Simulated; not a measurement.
## Run, CuBi₃S₄I₄

Input file of the program:

```yaml
crystal:
  lattice:
    - [8.36035, -0.015385, 0.035971]
    - [-0.018459, 10.067892, -0.0072]
    - [0.017603, -0.002937, 4.043746]
  atoms:
    - { symbol: Bi, position: [0.132578, 0.134305, 0.256152] }
    - { symbol: Bi, position: [0.870259, 0.867729, 0.747604] }
    - { symbol: Bi, position: [0.628228, 0.37803, 0.264073] }
    - { symbol: Cu, position: [0.368905, 0.61901, 0.741728] }
    - { symbol: I, position: [0.482156, 0.822448, 0.263721] }
    - { symbol: I, position: [0.518499, 0.181748, 0.756395] }
    - { symbol: I, position: [0.979337, 0.68814, 0.250088] }
    - { symbol: I, position: [0.016751, 0.329315, 0.741653] }
    - { symbol: S, position: [0.818319, 0.03574, 0.260589] }
    - { symbol: S, position: [0.180209, 0.957386, 0.749794] }
    - { symbol: S, position: [0.327909, 0.455676, 0.230569] }
    - { symbol: S, position: [0.666351, 0.539749, 0.752521] }
kpoints:
  mp_grid: { grid: [2, 2, 5], shift: [0.0, 0.0, 0.0] }
magnetization:
  spin_polarized: false
scf:
  occupations: { method: fermi_dirac }
  lower_state_search: "off"
  max_iter: 200
hamiltonian:
  pseudopotentials: { kind: paw }
  xc: r2scan
  hubbard:
    projectors: all-electron-ortho-atomic
    sites: [{ species: Cu, l: d, u_eff: 1.51 }]
basis:
  ecutwfc: 500
  fft_grid_basis: typed
output:
  forces: true
  stress: true
  eigenvalues: true
  populations: true
  elf: true
  write_potential: true
  volumetric_format: npy
  dos:
    e_range: [-12, 8]
    de: 0.05
    projected: { site_lists: { Bi: [Bi], Cu: [Cu], I: [I], S: [S] } }
    method: { smearing: { sigma: 0.1, scheme: gaussian } }
checkpoint:
  read: saved_state
```

The run starts from an earlier solution of this cell. 

Excerpt of what it printed:

```
Bi: projections on atomic orbitals take those of the free atom [Xe 4f14] 5d10 6s2 6p3, of charge +0.00 (hamiltonian.pseudopotentials.projection_atoms); the dataset's partial waves leave at most 4.7e-5 of an orbital's norm unspanned inside its sphere
Cu: projections on atomic orbitals take those of the free atom [Ne] 3s2 3p6 3d10 4s1, of charge +0.00 (hamiltonian.pseudopotentials.projection_atoms); the dataset's partial waves leave at most 2.0e-6 of an orbital's norm unspanned inside its sphere
I: projections on atomic orbitals take those of the free atom [Kr] 4d10 5s2 5p5, of charge +0.00 (hamiltonian.pseudopotentials.projection_atoms); the dataset's partial waves leave at most 9.4e-6 of an orbital's norm unspanned inside its sphere
S: projections on atomic orbitals take those of the free atom [Ne] 3s2 3p4, of charge +0.00 (hamiltonian.pseudopotentials.projection_atoms); the dataset's partial waves leave at most 1.6e-7 of an orbital's norm unspanned inside its sphere
Pseudopotentials: kind: paw
Pseudopotential: Bi, paw, valence charge 15, recommended cutoff 500 eV (meta_gga), Bi.paw
Pseudopotential: Cu, paw, valence charge 19, recommended cutoff 500 eV (meta_gga), Cu.paw
Pseudopotential: I, paw, valence charge 17, recommended cutoff 500 eV (meta_gga), I.paw
Pseudopotential: S, paw, valence charge 6, recommended cutoff 500 eV (meta_gga), S.paw
Functional definition: r2SCAN
  exchange = r2scan_x(k0 = k0, k1 = k1, a1 = a1)
  correlation = r2scan_c
Crystal: 12 atoms, lattice volume = 340.359 Å³
Basis set: ecut = 500 eV, 8645 PW (Γ), exchange–correlation on 256×300×120 points (64 copies of the dense FFT grid, shifted against one another)
Bands: 94, of which v1, the nominal top of the filled ones, is band 78 counted from 1 (77 counted from 0)
Symmetry: 1 space group operations
Space group: P1 (ITA 1), of the structure as read, at distance tolerance 7.0e-5 Å
k-points: 12 of 20 (time reversal used)
Initial density: read from a saved state, or passed on in memory by an earlier SCF of this step, an earlier step, the calling program or the single point that the run made first
Functional: x = r2scan, c = r2scan; τ floored in thin density (d = 2e-4 eV/Å³)
SCF iter   1: F=-77600.6876 eV  Δρ=1.88e-3  dr2=2.01e-3  dr2_τ=2.11e-3
SCF iter   2: F=-77600.6893 eV  Δρ=9.97e-4  dr2=5.22e-4  dr2_τ=3.05e-4
SCF iter   3: F=-77600.6880 eV  Δρ=8.03e-4  dr2=1.71e-3  dr2_τ=2.67e-5  recentre
SCF iter   4: F=-77600.6896 eV  Δρ=1.81e-4  dr2=1.07e-4  dr2_τ=2.00e-6
SCF iter   5: F=-77600.6897 eV  Δρ=7.54e-5  dr2=1.27e-5  dr2_τ=1.49e-6
SCF iter   6: F=-77600.6896 eV  Δρ=2.30e-5  dr2=2.13e-6  dr2_τ=2.30e-7
SCF iter   7: F=-77600.6896 eV  Δρ=2.31e-5  dr2=1.84e-6  dr2_τ=8.65e-9
SCF iter   8: F=-77600.6896 eV  Δρ=1.89e-6  dr2=3.88e-8  dr2_τ=1.04e-9
Free energy (F): -77600.6896 eV
Harris-Foulkes:  -77600.6896 eV  (|F-HF|=1.27e-8)
Internal energy: -77600.4061 eV  (E = F + TS)
E sigma→0 (E₀):  -77600.5479 eV
Entropy (-TS):   -0.2835 eV (-23.624 meV/atom)
Fermi energy:    7.3879 eV
--- Per-component energies (eV) ---
  E_band       = -2408.3868
  E_kinetic    = 2382.0017
  E_local      = -18809.0996  (includes V_loc(G=0)·N_el)
  E_nonlocal   = 1851.1580
  E_hartree    = 8367.6855
  E_xc         = -1355.0270
  E_vxc        = -1525.5260  (∫ρ·V_xc dr)
  E_hubbard    = 0.2036  (on-site DFT+U / exact-exchange correction)
  E_vhub       = -6.9242  (the Hubbard potential's part of the band-sum identity)
  E_paw        = -55545.4590  (= ΣΔE_a)
  E_vpaw       = -3125.4326  (= ΣTr[D̂ρ^β])
  E_aug_tail   = -0.0008  (compensation charges beyond the density's cutoff)
  E_vtau       = 90.0625  (kinetic-family band-sum trace: ∫τ·v_τ [+ j·A + Jᵃ·Aᵃ] dr)
  E_ewald      = -14494.0473
  E_core_change = 2.1787  (= ΣΔE_core)
  E_smearing   = -0.2835  (= −TS)
--- Forces (eV/Å), atoms counted from 1 ---
  atom   1  Bi    -0.1331    -1.2068    -0.1654
  atom   2  Bi    -0.5827     1.3166     0.2037
  atom   3  Bi     0.1549     0.7249    -0.2939
  atom   4  Cu     0.9952    -0.7786     0.0213
  atom   5  I     -0.1842    -0.8737     0.0485
  atom   6  I     -1.0330    -1.4347     0.0248
  atom   7  I      1.3876    -2.2209    -0.0320
  atom   8  I     -0.8239     1.0619     0.2268
  atom   9  S      1.0686     1.3639    -0.2385
  atom  10  S     -0.9395    -0.3313    -0.0255
  atom  11  S      0.5719     1.2339     0.0556
  atom  12  S     -0.4820     1.1447     0.1747
--- Stress (GPa, compression-positive) ---
       -0.0068      -1.9569      -0.2132
       -1.9569       5.4084       0.5100
       -0.2132       0.5100       5.8157
  P = ⅓ Tr σ = 3.7391 GPa (37.391 kbar)
```

Total energies depend on the potentials used, so only differences within one code and one set of settings carry meaning.

Origin: a cell with a point defect, so it need not be a known compound. Caveats: many states at the Fermi level without spin polarisation, so a magnetic state may lie lower; the k mesh is coarse if the cell is a metal; a Hubbard term without moments, so a magnetic state may lie lower; atoms or cell far from equilibrium.

Time and hardware: the run behind this (12 atoms in its input) needed 2.4 min (wall time) on 2 threads (processor not recorded). The program was a development build.
